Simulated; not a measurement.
# What a trial cell of GaSn₂ relaxes into

These are results of DFT PBE, scalar-relativistic, plane waves, PAW, not measurements. Cutoff 420 eV, Γ-centred k mesh, Gaussian smearing, no spin polarisation in the final step.

The start puts GaSn₂ on the sites of a reported ThCu2 cell (P6/mmm, No. 191), with Ga in place of Th, Sn in place of Cu, at a guessed volume.

```
Ga Sn
1.0
     4.61002    0.00000    0.00000
    -2.30501    3.99240    0.00000
     0.00000    0.00000    3.63949
Ga Sn
1 2
Cartesian
  0.0000 0.0000 0.0000
  0.0000 2.6616 1.8197
  2.3050 1.3308 1.8197
```

Steps on the 6×6×6 mesh (3 atoms). 10 of 10 steps are shown, and the free energy counts from the last. Trial steps that were taken back and renewals of the plane-wave basis can be among the rows.

| step | ΔF (meV/atom) | V (Å³/atom) | P (GPa) |
| --- | --- | --- | --- |
| 1 | 410.7 | 22.33 | 15.55 |
| 2 | 200.5 | 24.69 | 5.88 |
| 3 | 108.2 | 25.73 | 1.70 |
| 4 | 57.6 | 25.83 | 0.42 |
| 5 | 10.2 | 25.68 | -0.44 |
| 6 | 8.6 | 25.37 | 0.09 |
| 7 | 7.7 | 25.40 | 0.04 |
| 8 | 0.9 | 25.40 | 0.53 |
| 9 | 0.1 | 25.69 | 0.06 |
| 10 | 0.0 | 25.69 | 0.06 |

A final relaxation ran on a 12×12×16 mesh. The relaxed crystal, P6/mmm (No. 191):

Space group P6/mmm (No. 191). a = 5.351 Å, b = 5.351 Å, c = 3.106 Å, α = 90.00°, β = 90.00°, γ = 120.00°
| atom | site | symmetry | x | y | z |
| --- | --- | --- | --- | --- | --- |
| Ga | 1a | 6/mmm | 0.0000 | 0.0000 | 0.0000 |
| Sn | 2d | -6m2 | 0.3333 | 0.6667 | 0.5000 |

```yaml
Volume_per_atom: 25.67 Å³
Density: 6.62 g/cm³
Energy_over_the_elements: 0.07 eV/atom
Gap_on_the_12×12×16_mesh: 0 eV (a metal)
```

The zero of energy is the elements' standard structures at the same level; no fitted shifts are applied.

The final run used a 12×12×16 mesh on its 3-atom cell and 0.10 eV smearing. The k mesh leaves about 4 meV/atom of noise in metals.

A structure relaxed within its symmetry needn't be a true minimum.

Cost: 3 runs of about 2.9 core-minutes in all, on Intel Xeon Platinum 8259CL (Skylake/Cascade Lake) (shared hosts).